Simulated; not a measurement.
**YSeF (R3m) at 3 levels of theory**

One geometry, relaxed with PBE+D3(BJ); plane waves with PAW potentials, scalar-relativistic. No spin polarisation. Gaps are the least over mesh and band path; pressure is positive in compression, and isn't given for hybrids.

```
Y Se F
1.0
     1.99694    1.15293    4.50846
    -1.99694    1.15293    4.50846
     0.00000   -2.30586    4.50846
Y Se F
1 1 1
Direct
  0.70885 0.70885 0.70885
  0.49687 0.49687 0.49687
  0.00327 0.00327 0.00327
```

```csv
level,cutoff (eV),k mesh,gap (eV),pressure (GPa)
PBE+D3(BJ),420,6×6×6,2.77,0.0
```

What comes out on the same cell with HSE06, LDA?

```csv
level,cutoff (eV),k mesh,gap (eV),pressure (GPa)
HSE06,420,6×6×6,3.78,-
LDA,420,6×6×6,2.59,-3.9
```

It was reached by relaxing an invented guess, and it needn't be the stable form of this composition.

Timing: 4 of the runs behind this (inputs of 3 atoms) needed 21 s to 17 min of wall time each, on one thread of Arm Neoverse V1. The hosts were shared, and the program was a development build.
